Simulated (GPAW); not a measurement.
# CoP (P4/mmm) in GPAW: reference runs

Aim: a first look at CoP with PBE, on the cell as given.

All numbers are computed with GPAW 26.7.0; they aren't measurements. Logs are shortened: lines on timing, memory, paths and dates and some standing lists are left out, and cuts for length are marked. The log counts tension as positive stress, the text compression.

**1. The structure**

Symmetry: P4/mmm, No. 123, tetragonal system. The conventional cell has a = 2.739 Å, b = 2.739 Å, c = 2.960 Å, α = 90.00°, β = 90.00°, γ = 90.00°. Co (site symmetry 4/mmm) has 8 P at 2.44 Å and 4 Co at 2.74 Å as nearest neighbours. Around P (site symmetry 4/mmm) lie 8 Co at 2.44 Å and 4 P at 2.74 Å.

The cell was built by a generator and needn't be a form met in nature.

**2. Single point, PBE, collinear spin, ferromagnetic start**

run.py

```python
from ase import Atoms
from ase.dft.bandgap import bandgap
from ase.io import write
from ase.units import Bohr, GPa
from gpaw import GPAW, PW
from gpaw.elf import elf_from_dft_calculation

atoms = Atoms(['Co', 'P'],
              cell=[[2.73911, 0.0, 0.0],
                    [0.0, 2.73911, 0.0],
                    [0.0, 0.0, 2.96042]],
              scaled_positions=[[0.0, 0.0, 0.0],
                                [0.5, 0.5, 0.5]],
              pbc=True)
atoms.set_initial_magnetic_moments([2.0, 0.0])

calc = GPAW(mode=PW(600),
            xc='PBE',
            kpts={'size': (10, 10, 9), 'gamma': True},
            occupations={'name': 'fermi-dirac', 'width': 0.05},
            nbands=17,
            convergence={'density': 1e-05, 'energy': 1e-05},
            maxiter=150,
            txt='gpaw.txt')
atoms.calc = calc
energy = atoms.get_potential_energy()
forces = atoms.get_forces()
stress = atoms.get_stress()
calc.write('gs.gpw')
write('result.traj', atoms)
print(f'Energy: {energy:.6f} eV')
print('Forces (eV/A):')
print(forces.round(4))
print('Stress (GPa):', (stress / GPa).round(3))
print('Moments:', calc.get_magnetic_moments().round(3))
print('Fermi level:', round(calc.get_fermi_level(), 4), 'eV')
print(f'Gap: {bandgap(calc)[0]:.4f} eV, direct: {bandgap(calc, direct=True)[0]:.4f} eV')

# fields on the real-space grid
write('density.cube', atoms, data=calc.get_pseudo_density() * Bohr**3)
write('potential.cube', atoms, data=calc.get_electrostatic_potential())
write('spin.cube', atoms, data=(calc.get_pseudo_density(spin=0) - calc.get_pseudo_density(spin=1)) * Bohr**3)
write('elf.cube', atoms, data=elf_from_dft_calculation(calc).data)
```

Potentials or basis: GPAW PAW data sets (gpaw-data 1.2.1), pw.

The run is started by

```
OMP_NUM_THREADS=1 python run.py
```

gpaw.txt:

```text
__  _  _
 | _ |_)|_||  |
 |__||  | ||/\| - 26.7.0

Input parameters:
  mode=PW(ecut=600.0),
  convergence={'density': 1e-05, 'energy': 1e-05},
  kpts=MonkhorstPack(size=(10, 10, 9), gamma=True),
  maxiter=150,
  nbands=17,
  occupations=Occupations(name='fermi-dirac', width=0.05),
  xc=XC(name='PBE')

Diagonalizing LCAO Hamiltonian
Converting LCAO to pw mode
   .------.
  /|      |
 * |      |
 | |  P   |
 | .------.
 |/      /
 Co-----*

Atoms  # Å, Bohr magnetons
|   | symbol |        x |        y |        z |    initial magnetic moments |
|---|--------|----------|----------|----------|-----------------------------|
| 0 |     Co | 0.000000 | 0.000000 | 0.000000 | ( 0.0000,  0.0000,  2.0000) |
| 1 |      P | 1.369555 | 1.369555 | 1.480210 | ( 0.0000,  0.0000,  0.0000) |

Unit cell  # Å
| periodic |        x |        y |        z |  lengths |    angles |
|----------|----------|----------|----------|----------|-----------|
|      yes | 2.739110 | 0.000000 | 0.000000 | 2.739110 | 90.000000 |
|      yes | 0.000000 | 2.739110 | 0.000000 | 2.739110 | 90.000000 |
|      yes | 0.000000 | 0.000000 | 2.960420 | 2.960420 | 90.000000 |

Number of symmetries: 16
Symmetry operations  # r_c * U_cc + t_c -> r_c
|    | kind |            matrix            |
|----|------|------------------------------|
|  0 |  E   |  1, 0, 0,  0, 1, 0,  0, 0, 1 |
|  1 |  σ   |  1, 0, 0,  0, 1, 0,  0, 0,-1 |
|  2 |  σ   |  1, 0, 0,  0,-1, 0,  0, 0, 1 |
|  3 |  C2  |  1, 0, 0,  0,-1, 0,  0, 0,-1 |
|  4 |  σ   |  0, 1, 0,  1, 0, 0,  0, 0, 1 |
|  5 |  C2  |  0, 1, 0,  1, 0, 0,  0, 0,-1 |
|  6 |  C4  |  0, 1, 0, -1, 0, 0,  0, 0, 1 |
|  7 |  S4  |  0, 1, 0, -1, 0, 0,  0, 0,-1 |
|  8 |  C4  |  0,-1, 0,  1, 0, 0,  0, 0, 1 |
|  9 |  S4  |  0,-1, 0,  1, 0, 0,  0, 0,-1 |
| 10 |  σ   |  0,-1, 0, -1, 0, 0,  0, 0, 1 |
| 11 |  C2  |  0,-1, 0, -1, 0, 0,  0, 0,-1 |
| 12 |  σ   | -1, 0, 0,  0, 1, 0,  0, 0, 1 |
| 13 |  C2  | -1, 0, 0,  0, 1, 0,  0, 0,-1 |
| 14 |  C2  | -1, 0, 0,  0,-1, 0,  0, 0, 1 |
| 15 |  i   | -1, 0, 0,  0,-1, 0,  0, 0,-1 |

BZ-sampling:
  Number of BZ points: 900
  Number of IBZ points: 105

  Monkhorst-Pack size: [10, 10, 9]
  Monkhorst-Pack shift: [0.05, 0.05, 0.0]

K-points  # in reciprocal-cell coordinates
|     |                                coordinates |     weight |
|-----|--------------------------------------------|------------|
|   0 | (  0.00000000,   0.00000000,   0.00000000) | 0.00111111 |
|   1 | (  0.00000000,   0.00000000,   0.11111111) | 0.00222222 |
|   2 | (  0.00000000,   0.00000000,   0.22222222) | 0.00222222 |
|   3 | (  0.00000000,   0.00000000,   0.33333333) | 0.00222222 |
|   4 | (  0.00000000,   0.00000000,   0.44444444) | 0.00222222 |
|   5 | (  0.10000000,   0.00000000,   0.00000000) | 0.00444444 |
|   6 | (  0.10000000,   0.00000000,   0.11111111) | 0.00888889 |
|   7 | (  0.10000000,   0.00000000,   0.22222222) | 0.00888889 |
|   8 | (  0.10000000,   0.00000000,   0.33333333) | 0.00888889 |
|   9 | (  0.10000000,   0.00000000,   0.44444444) | 0.00888889 |
| ... |                                            |            |
| 104 | (  0.50000000,   0.50000000,   0.44444444) | 0.00222222 |

Plane wave coefficients: 764
Cutoff: 600.0 eV

Spin-components: 2 (collinear spins)
Bands:           17
Projectors:      11
Spin-degeneracy: 1
Datatype:        complex128

Parallelization:
  kpt:    1
  domain: 1
  band:   1

Density:
  Valence electrons: 14.0
  Components: 2
  Grid points: [16 16 18]
  Charge: 0.0  # |e|

Potential:
  Grid points: [16 16 18]

species:
  Co:
    name:    Cobalt
    Z:       27.0
    valence: 9
    core:    18
    charge:  0.0  # [|e|]
    compensation charges:
      type: gauss
      rc: 0.32  # [Å]
      lmax: 2
    cutoffs:
      filter: 1.87  # [Å]
      core: 2.55  # [Å]
    projectors
    | kind |    occ | energy [eV] | rcut [Å] |
    |------|--------|-------------|----------|
    |   4s |  2.000 |      -5.469 |    1.005 |
    |   4p |  0.000 |      -1.277 |    1.058 |
    |   3d |  7.000 |      -8.205 |    1.005 |
    |    s |        |      21.742 |    1.005 |
    |    p |        |      25.934 |    1.058 |
    |    d |        |      19.007 |    1.005 |

    Using partial waves for Co as LCAO basis

  P:
    name:    Phosphorus
    Z:       15.0
    valence: 5
    core:    10
    charge:  0.0  # [|e|]
    compensation charges:
      type: gauss
      rc: 0.30  # [Å]
      lmax: 2
    cutoffs:
      filter: 1.69  # [Å]
      core: 1.81  # [Å]
    projectors
    | kind |    occ | energy [eV] | rcut [Å] |
    |------|--------|-------------|----------|
    |   3s |  2.000 |     -13.968 |    0.953 |
    |   3p |  3.000 |      -5.506 |    0.953 |
    |    s |        |      13.244 |    0.953 |
    |    p |        |      21.705 |    0.953 |
    |    d |        |       0.000 |    0.953 |

    Using partial waves for P as LCAO basis

Reference energy: -47205.623564  # eV

eigensolver:
  PPCG
  Converge bands: occupied
  niter=2

density mixing:
  MSR1-Mixer
  Pratt-step length: 0.05
  Maximum mixing coefficient: 0.75
  Old densities: 10
  SVD Regularization: 0.005
  Good broyden scale: 1.0
  Trust region scale: 1.0
  Backstep threshold: 4.0
  History deletion threshold: 6.0
  Fourier metric: weight=20.0, sigma=0.015

occupation numbers:
  Fermi-Dirac:
    width: 0.0500  # eV

poisson solver:
  ecut: 4800.0  # eV

xc functional:
  name: PBE with 2 nearest neighbor stencil

convergence criteria:
- Maximum integral of absolute [dens]ity change: 1e-05 electrons / valence electron
- Maximum [total energy] change in last 3 cyles: 1e-05 eV / valence electron
- Maximum integral of absolute [eigenst]ate change: 4e-08 eV^2 / valence electron
maximum number of iterations: 150

SCF iterations
|iter     | |      energy | eigst |  dens |  magmom |
|---------|-|-------------|-------|-------|---------|
|iter:   1| |  -13.783021 | +0.54 |       |  +2.0027|
|iter:   2| |  -13.639459 | -1.77 | -0.83 |  +1.9504|
|iter:   3| |  -13.599576 | -2.71 | -0.94 |  +1.7193|
|iter:   4| |  -13.669359 | -3.01 | -1.17 |  +1.3424|
|iter:   5| |  -13.713910 | -3.02 | -1.43 |  +0.9407|
|iter:   6| |  -13.727260 | -3.34 | -1.75 |  +0.5800|
|iter:   7| |  -13.736354 | -3.22 | -1.77 |  +0.3501|
|iter:   8| |  -13.738436 | -3.72 | -1.83 |  +0.4239|
|iter:   9| |  -13.738946 | -4.53 | -2.54 |  +0.4325|
|iter:  10| |  -13.739026 | -4.79 | -2.83 |  +0.4101|
|iter:  11| |  -13.739019c| -6.08 | -3.51 |  +0.4081|
|iter:  12| |  -13.739018c| -7.66c| -3.93 |  +0.4084|
|iter:  13| |  -13.739017c| -7.78c| -4.32 |  +0.4082|
|iter:  14| |  -13.739017c| -8.38c| -4.99 |  +0.4082|
|iter:  15| |  -13.739017c| -8.87c| -5.32c|  +0.4082|

Converged in 15 steps
Energy contributions relative to reference atoms: (reference = -47205.623564)

Energy contributions:
  Kinetic:          17.591829
  Coulomb:         -13.057998
  Zero:             -0.088400
  External:          0.000000
  Xc:              -18.175381
  Entropy:          -0.018133
  Spinorbit:         0.000000
  ----------------------------
  Free energy:     -13.748084
  Extrapolated:    -13.739017

dipole moment: (-7.332945, -7.332945, -7.925420)  # |e|*Ang

Total magnetic moment: (0.000000, 0.000000, 0.408237)

Local magnetic moments
|        x |        y |        z |
|----------|----------|----------|
| 0.000000 | 0.000000 | 0.421685 |  # Co   0
| 0.000000 | 0.000000 | 0.004952 |  # P    1

Fermi level: 12.433
Eigenvalues  # (at kpt = [0.000, 0.000, 0.000])
| band index |      eig [eV] | occ [0-1] |      eig [eV] | occ [0-1] |
|------------|---------------|-----------|---------------|-----------|
|          0 |        -3.387 |     1.000 |        -3.389 |     1.000 |
|          1 |         8.635 |     1.000 |         8.951 |     1.000 |
|          2 |         8.655 |     1.000 |         9.157 |     1.000 |
|          3 |        10.975 |     1.000 |        11.319 |     1.000 |
|          4 |        10.975 |     1.000 |        11.319 |     1.000 |
|          5 |        11.223 |     1.000 |        11.497 |     1.000 |
|          6 |        11.542 |     1.000 |        11.526 |     1.000 |
|          7 |        13.746 |     0.000 |        13.753 |     0.000 |
|          8 |        13.746 |     0.000 |        13.753 |     0.000 |
|          9 |        18.709 |     0.000 |        18.859 |     0.000 |
|         10 |        19.581 |     0.000 |        19.772 |     0.000 |
|         11 |        21.173 |     0.000 |        21.242 |     0.000 |
|         12 |        29.971 |     0.000 |        29.989 |     0.000 |
|         13 |        29.971 |     0.000 |        29.989 |     0.000 |
|         14 |        31.245 |     0.000 |        31.270 |     0.000 |
|        ... |               |           |               |           |
|         16 |        33.865 |     0.000 |        33.940 |     0.000 |

No gap
No difference between direct/indirect transitions

Forces  # eV/Ang
|        x |        y |       z |
|----------|----------|---------|
|  0.00000 |  0.00000 | 0.00000 |  # Co   0
| -0.00000 | -0.00000 | 0.00000 |  # P    1

Stress tensor  # eV/Ang^3
|         x |         y |         z |
|-----------|-----------|-----------|
| -0.004025 |  0.000000 |  0.000000 |
|  0.000000 | -0.004025 |  0.000000 |
|  0.000000 |  0.000000 | -0.003413 |

# Writing to gs.gpw (mode='')
```

Wall time 55 s (1 thread of Arm Neoverse V2, shared host); peak memory 0.19 GiB.

What came out:

```yaml
Free_energy: -13.7481 eV
Pressure: 0.6 GPa
Band_gap_on_the_k_mesh: none (metal or under the smearing width)
Net_moment: 0.41 μB per cell
Site_moments: Co +0.42; P +0.01 μB
```

Caveat: a cell with one magnetic atom can't hold antiferromagnetic order, which such compounds often take.
